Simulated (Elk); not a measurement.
**A metal with nuclear charge 40.81 (Zr–Nb)**

The nuclei carry fractional charges, and the cell as many electrons: an alchemical model of alloying.

Elk 11.2.3 (with local patches), all-electron APW+lo, PBE, scalar-relativistic bands, R·Kmax = 7.5, lmax = 8, energies extrapolated to zero smearing, Fermi–Dirac smearing of 0.054 eV, spheres of 2.60 bohr, meshes bcc 16×16×16, fcc 16×16×16, hcp 15×15×8; all structures at 19.13 Å³/atom, hcp at c/a = 1.62. For eight real non-magnetic metals such differences agreed with a second LAPW code within 2 meV/atom on the same meshes, but the meshes themselves leave up to 10 meV/atom. N(EF) comes from the interpolated density of states. The volume was set, not relaxed.

Problem. Which structure is lowest at this volume?

Solution. bcc, 240 meV/atom below fcc:

| structure | E − E(bcc, no spin) (meV/atom) | N(EF), interpolated DOS (states/eV/atom) |
| --- | --- | --- |
| bcc | 0.0 | 1.87 |
| fcc | 240.3 | 1.56 |
| hcp | 265.5 | 1.60 |

Timing: 3 timed runs behind this took 19 to 45 s of wall time each, on one thread of Intel Xeon Platinum 8259CL (Skylake/Cascade Lake). Launch command: `OMP_NUM_THREADS=1 elk`. The hosts were shared with other jobs.
